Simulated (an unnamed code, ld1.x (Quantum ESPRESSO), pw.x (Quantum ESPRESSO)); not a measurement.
**Hg: does the TM potential hold in the solid?**

Hg, norm-conserving Troullier–Martins (Kleinman–Bylander form), made with ld1.x (Quantum ESPRESSO) 7.5 (PBE, scalar-relativistic). Core [Xe] 4f14 5d10, reference 6s1.5 6p0.5. Waves: 6p (bound): rc 2.25 bohr; 6d channel at 0.4 Ry: rc 2.10 bohr; 6s (bound): rc 1.65 bohr. Local part: the s channel. Core correction: a·sin(br)/r model core inside 1.65 bohr.

Atomic tests: cutoffs needed: 30 Ry and 90 Ry (the cutoffs (Ry, on a coarse ladder) from which the occupation-weighted sum of valence levels, in a spherical-Bessel basis at the reference potential, stays within 10 and 1 mRy of its value at 400 Ry); ghost test: no extra level below or beside the all-electron valence levels (p, d, s, f tested) (spherical-Bessel basis up to 400 Ry, 20 bohr box); largest excitation error: -343 meV (all-electron minus pseudo) for 6s0 6p1, out of 6 test configurations.

Crystal test: sc Hg in pw.x 7.5, no spin, 11³ k-points, Fermi–Dirac smearing 0.01 Ry, cutoffs 110/440 Ry. The reference is all-electron LAPW (unnamed code) with the same functional, mesh and smearing; V0 and B0 come from Birch–Murnaghan fits to the pressures at five volumes. Errors are pseudo minus all-electron; Δ is the rms difference of the E(V) curves that follow from these fits, minima aligned, over ±6 % about the mean V0. Mesh and smearing are coarse, so the numbers serve the comparison and aren't converged zero-temperature values; the lattice is a test structure that the element need not adopt.

All-electron: a0 = 3.098 Å (V0 = 29.74 Å³/atom), B0 = 14.3 GPa.

Q: How far does the potential miss the all-electron equation of state?

A: mean pressure error (GPa): -13.07. The pressure does not cross zero within the volumes sampled, so no fit is given. This is a poor potential for the solid. The pseudo pressure rises with volume over the whole range, a mechanical instability.

```
V (Å³/atom)  P all-electron (GPa)  P pseudo (GPa)
     28.131                  1.04          -14.61
     28.872                  0.48          -13.67
     29.612                  0.06          -12.82
     30.352                 -0.26          -12.06
     31.093                 -0.51          -11.36
```

Q: At the middle volume, how do free energy and pressure move when the wave cutoff is lowered (ecutrho kept at four times it)?

A:

```
cutoff (Ry)  shift of F (meV/atom)  shift of P (GPa)
         50                  +31.8             -0.29
         66                  +23.1             -0.14
         88                   +2.2             -0.10
```

Input at the middle volume:

```
&control
  calculation='scf', prefix='x', pseudo_dir='./', outdir='./tmp', tstress=.true., disk_io='low'
/
&system
  ibrav=0, nat=1, ntyp=1, ecutwfc=110, ecutrho=440, nbnd=8,
  occupations='smearing', smearing='fd', degauss=0.01
/
&electrons
  conv_thr=1e-09, mixing_beta=0.4, electron_maxstep=70
/
ATOMIC_SPECIES
Hg 1.0 Hg.UPF
CELL_PARAMETERS angstrom
  3.09377871 0.00000000 0.00000000
  0.00000000 3.09377871 0.00000000
  0.00000000 0.00000000 3.09377871
ATOMIC_POSITIONS crystal
Hg 0.0000 0.0000 0.0000
K_POINTS automatic
11 11 11 0 0 0
```

```bash
pw.x < Hg.scf.in > Hg.scf.out
```

Lines of the output:

```
Message from routine setup:
     using ibrav=0 with symmetry is DISCOURAGED, use correct ibrav instead
     lattice parameter (alat)  =       5.8464  a.u.
     unit-cell volume          =     199.8317 (a.u.)^3
     number of electrons       =         2.00
     number of Kohn-Sham states=            8
     kinetic-energy cutoff     =     110.0000  Ry
     charge density cutoff     =     440.0000  Ry
     scf convergence threshold =      1.0E-09
     Exchange-correlation= PBE
     number of k points=    56  Fermi-Dirac smearing, width (Ry)=  0.0100
     iteration #  1     ecut=   110.00 Ry     beta= 0.40
     total energy              =     -16.28863366 Ry
     estimated scf accuracy    <       0.00055832 Ry
     iteration #  2     ecut=   110.00 Ry     beta= 0.40
     total energy              =     -16.28874340 Ry
     estimated scf accuracy    <       0.00021304 Ry
     iteration #  3     ecut=   110.00 Ry     beta= 0.40
     total energy              =     -16.28876021 Ry
     estimated scf accuracy    <       0.00000208 Ry
     iteration #  4     ecut=   110.00 Ry     beta= 0.40
     c_bands:  1 eigenvalues not converged
     total energy              =     -16.28876088 Ry
     estimated scf accuracy    <       0.00000005 Ry
     iteration #  5     ecut=   110.00 Ry     beta= 0.40
     total energy              =     -16.28876092 Ry
     estimated scf accuracy    <          6.4E-09 Ry
     iteration #  6     ecut=   110.00 Ry     beta= 0.40
     total energy              =     -16.28876092 Ry
     estimated scf accuracy    <       0.00000002 Ry
     iteration #  7     ecut=   110.00 Ry     beta= 0.40
     the Fermi energy is     0.2956 ev
!    total energy              =     -16.28876093 Ry
     estimated scf accuracy    <          8.5E-11 Ry
     smearing contrib. (-TS)   =      -0.00149655 Ry
     The total energy is F=E-TS. E is the sum of the following terms:
     one-electron contribution =       1.09007031 Ry
     hartree contribution      =       0.03257780 Ry
     xc contribution           =     -15.46868358 Ry
     ewald contribution        =      -1.94122891 Ry
     convergence has been achieved in   7 iterations
          total   stress  (Ry/bohr**3)                   (kbar)     P=     -128.23
```

The run at the middle volume (56 k-points, 7 iterations) took about 10 s on one core of a shared host (Intel(R) Xeon(R) 6975P-C, 192 threads, 378 GiB, load 98).
